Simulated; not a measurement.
Runs of the program on Sc2C. The structure is cubic, space group Fm-3m (No. 225). The conventional cell has a = 5.642 Å, b = 5.642 Å, c = 5.642 Å, α = 90.00°, β = 90.00°, γ = 90.00°. Sc (site symmetry -43m) is surrounded by 4 C at 2.44 Å. C (site symmetry m-3m) is surrounded by 8 Sc at 2.44 Å. The cell was built by a generator and needn't be a form met in nature.

| task | level | U | cell | cutoff (eV) | hubbard projectors | double counting | gap on the mesh (eV) | pressure (GPa) | relaxed volume (Å³/atom) |
| --- | --- | --- | --- | --- | --- | --- | --- | --- | --- |
| relaxation of cell and atoms | PBEsol+D3(BJ) | - | relaxed | 420 | - | - | none | 0.0 | 13.98 |
| density of states | r2SCAN+U | Sc d U = 2 eV | as given | 500 | ortho-atomic (the default) | fll (the default) | none | 1.6 | - |
| relaxation of cell and atoms | PBEsol+D4 | - | relaxed | 420 | - | - | none | 0.0 | (b) |
| density of states | r2SCAN | - | as given | 500 | - | - | none | (a) | - |
| relaxation of cell and atoms | PBEsol | - | relaxed | 420 | - | - | none | 0.0 | 14.48 |

Alike in all rows: potentials or basis built-in PAW; no spin polarisation; k mesh 8 × 8 × 8; smearing fermi-dirac 0.05 eV.

**Question.** Fill in the values left out.

**Answer.** (a) -1.2; (b) 14.24.

Caveats: the PAW data sets come from PBE, with cores solved anew for the run's functional, which leaves a small shift of forces and pressure; the plane-wave basis is chosen anew once the cell has moved, so the energies of steps on either side of that aren't comparable (some runs); pairwise dispersion overbinds metals, which lowers pressure and volume (some runs); the density of states is complete only up to the lowest level of the last band computed (some runs); U without spin polarisation on a metal has little footing (some runs); the U is typed as a test and isn't derived for this compound (some runs).

A k mesh can miss the band edges.

A gap of «none» marks a metal or a gap under the smearing width.

Not every run made on this cell is shown here.

Timing: 5 timed runs behind this (inputs of 3 atoms) took 2.9 to 5 s of wall time each (median 3.7 s), on 2 threads of Arm Neoverse V2. Among them: PBEsol cell relaxation, 3.7 s; PBEsol+D4 cell relaxation, 4.4 s; PBEsol+D3(BJ) cell relaxation, 5 s. Launch command: `dft run input.yaml --threads 2 --pin off --max-ram 5632MiB --backend cpu --events-out ev --progress --plain --runs-dir out`. The times give a sense of scale, and aren't a controlled comparison. The hosts were shared, and the program was a development build.
